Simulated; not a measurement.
The elements of this relaxed trial crystal are hidden behind letters.

```
lattice vectors (Å)
  -3.1058    3.1058    6.2128
   3.1058   -3.1058    6.2128
   3.1058    3.1058   -6.2128
fractional positions
X 0.5000 0.5000 0.0000
X 0.2500 0.7500 0.5000
X 0.7500 0.2500 0.5000
Z 0.0000 0.0000 0.0000
Q 0.8740 0.8740 0.4963
Q 0.3778 0.3778 0.5037
Q 0.1260 0.6222 0.0000
Q 0.6222 0.1260 0.0000
```

The calculation used an electronic-structure code, DFT PBE, scalar-relativistic, plane waves, PAW. The final run on the 8-atom cell used 420 eV, a Γ-centred 8×8×8 mesh, 0.01 eV smearing and no spin polarisation.

```
Space group                              : I-42m (No. 121)
Conventional cell                        : a = 6.212 Å, c = 12.426 Å
Volume per atom                          : 29.97 Å³
Density                                  : 5.91 g/cm³
Energy over the elements                 : −0.526 eV/atom
Gap on the 8×8×8 mesh of the 8-atom cell : 0.11 eV
```

Energies are uncorrected and count from the elements' standard states at the same level.

Task: X is a d-block element of period 5, Z is a d-block element of period 6 and Q is a p-block element of period 4. Which elements are they?

Result: X = Cd, Z = Hg, Q = Se, so the formula is Cd3HgSe4. Density times volume gives a mean mass of 5.91 × 29.97/1.6605 = 106.7 u per atom, and this set has 106.7 u. Cd on a site of symmetry -42m has 4 Se at 2.68 Å; Hg is surrounded by 4 Se at 2.71 Å; Se has 3 Cd at 2.68 Å and 1 Hg at 2.71 Å; 1 more site not described. Other sets within the hints have nearly the same mass, so mass alone doesn't settle it; this one was computed.

These runs have no spin–orbit coupling, which can matter for Hg. Kohn–Sham gaps at this level usually fall short of measured ones. The missing spin–orbit coupling can work the other way here. A structure relaxed within its symmetry needn't be a true minimum.

Wall time of the runs with 8 atoms in the input, where recorded: PBE single point, 37 s; PBE cell relaxation (2 runs), 3 to 14 min each. They ran on one thread of Intel Xeon at 2.5 GHz (Skylake/Cascade Lake). Launch command: `dft run input.yaml --threads 1 --pin off --max-ram 2560MiB --backend cpu --events-out ev --progress --plain --runs-dir out`. Each time covers all that its run computed. The hosts were shared with other jobs. The program was a development build.
